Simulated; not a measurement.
# Strain and the gap of SrTe (wurtzite)

SrTe (wurtzite) (it has left that coordination), relaxed with r2SCAN. The symmetry is P6_3/mmc (No. 194, hexagonal); a = 5.677 Å, c = 6.642 Å in the conventional setting, 46.35 Å³ an atom. Around Sr lie 5 Te at 3.28–3.32 Å; around Te lie 5 Sr at 3.28–3.32 Å. The cell started from the wurtzite prototype, but the relaxation took it to the higher symmetry P6_3/mmc (No. 194), so the name no longer describes it.

The axes x, y and z are those of this cell:
```yaml
crystal:
  lattice:
    - [5.67712, 0.00000, 0.00000]
    - [-2.83856, 4.91653, 0.00000]
    - [0.00000, 0.00000, 6.64182]
  atoms:
    - { symbol: Sr, position: [0.33333, 0.66667, 0.93750] }
    - { symbol: Sr, position: [0.66667, 0.33333, 0.43750] }
    - { symbol: Te, position: [0.33333, 0.66667, 0.43750] }
    - { symbol: Te, position: [0.66667, 0.33333, 0.93750] }
```

Unstrained: The PBE gap is indirect, 2.154 eV (Γ to K), below the direct gap of 2.284 eV at Γ. With r2SCAN the valence top lies at Γ and the conduction bottom at K, 2.539 eV higher; the smallest vertical gap, at Γ, is 2.731 eV. Meshes: PBE 6×6×4, r2SCAN 6×6×4. Strains are changes of length per length. After each strain the atoms were relaxed again with r2SCAN within the symmetry that the strain leaves, so tilts or polar shifts that break it weren't tested; points keep the names that they have in the unstrained zone. Note: simulated data, non-magnetic, for a generated structure that need not be the stable one.

Changes of the least gap in eV (an overlap counts as a negative gap):
```csv
strain,volume change (%),space group,PBE,r2SCAN,"energy rise, r2SCAN (meV/atom)"
uniaxial +3.0 % along x,+3.0,Cmcm,+0.059,+0.062,4.3
isotropic -2.0 % on every length,-5.9,P6_3/mmc,-0.139,-0.141,15.2
"epitaxial +3.0 % in the xy plane, free normal strain -0.67 %",+5.4,P6_3/mmc,+0.018,+0.071,15.0
uniaxial -2.0 % along z,-2.0,P6_3/mmc,-0.052,-0.050,4.9
```

Uniaxial +3.0 % along x, other directions held. r2SCAN: the gap goes from 2.539 to 2.601 eV (+0.062 eV). Stress change with r2SCAN, compression positive: xx -0.98, yy -0.85, zz -0.27 GPa.

Isotropic -2.0 % on every length. r2SCAN: the gap goes from 2.539 to 2.398 eV (-0.141 eV). Stress change with r2SCAN, compression positive: xx +1.72, yy +1.72, zz +2.10 GPa. For r2SCAN, dE_g/d ln V = 2.3 eV over this step.

Epitaxial +3.0 % in the xy plane, free normal strain -0.67 %. r2SCAN: the gap goes from 2.539 to 2.610 eV (+0.071 eV); it turns from indirect (Γ → K) to direct (Γ). Stress change with r2SCAN, compression positive: xx -1.59, yy -1.59, zz -0.03 GPa.

Uniaxial -2.0 % along z, other directions held. r2SCAN: the gap goes from 2.539 to 2.489 eV (-0.050 eV). Stress change with r2SCAN, compression positive: xx +0.18, yy +0.18, zz +1.67 GPa.

No spin-orbit coupling is included; it can move band edges with weight on the heavy atoms by tenths of an eV.

Wall times with 4 atoms in the input: PBE single point (5 runs), 9.4 to 18 s each; r2SCAN single point (5 runs), 19 to 41 s each. They ran on 2 threads (processor not recorded). Launch command: `dft run input.yaml --threads 2 --pin off --max-ram 2211MiB --backend cpu --events-out ev --progress --plain --runs-dir out`. Each time covers all that its run computed. The program was a development build.
